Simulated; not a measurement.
These are results of DFT PBE, scalar-relativistic, plane waves, PAW, not measurements. Settings: cutoff 420 eV, Γ-centred meshes spaced at most about 0.3 Å⁻¹, and about 0.25 Å⁻¹ or finer for metals (2π included), Gaussian smearing. Cells run with spin keep no moment; the others have no spin polarisation.

Temperature and zero-point effects are left out.

Task: Which of these relaxed structures of TiH6 is the lowest in energy?
1. Space group Pm-3m (No. 221), cubic, a = 3.264 Å. Ti has 24 H at 2.36 Å; H has 1 H at 0.94 Å, 4 H at 1.64 Å, 1 H at 2.32 Å, 4 Ti at 2.36 Å and 8 H at 2.40 Å.
2. Space group Fm-3m (No. 225), cubic, a = 5.363 Å. Around Ti lie 12 H at 1.90 Å; H is surrounded by 2 Ti at 1.90 Å and 8 H at 1.90 Å.
3. Space group P6/mmm (No. 191), hexagonal, a = 3.787 Å, c = 2.706 Å. Around Ti lie 6 H at 1.89 Å, 12 H at 2.33 Å and 2 Ti at 2.71 Å; H on its first site is surrounded by 2 H at 1.35 Å, 2 Ti at 1.89 Å and 4 H at 1.89 Å; around H on its second site lie 2 H at 1.35 Å (long against the sum of covalent radii).

Result: 3. The next of these, cell 2, lies 42 meV/atom higher. Counting H atoms around Ti (those within 1.25 times the shortest such distance or 1.15 times the sum of covalent radii, 1.27 where that leaves under three; a plus sign parts nearer from farther groups): cell 3 has Ti 6+12; cell 2 has Ti 12; cell 1 has Ti 24. Cell 1 holds H–H pairs (shortest 0.94 Å) (bonds between like non-metal atoms; other contacts aren't counted). All come from invented guesses. Even the lowest of the cells shown lies +0.39 eV/atom against the elements.

With hydrogen, zero-point motion can shift such differences by 10 meV/atom or more. Cells relaxed within their symmetry can be saddle points. Some types were kept out of the candidates beforehand, so the set may lack a known form.
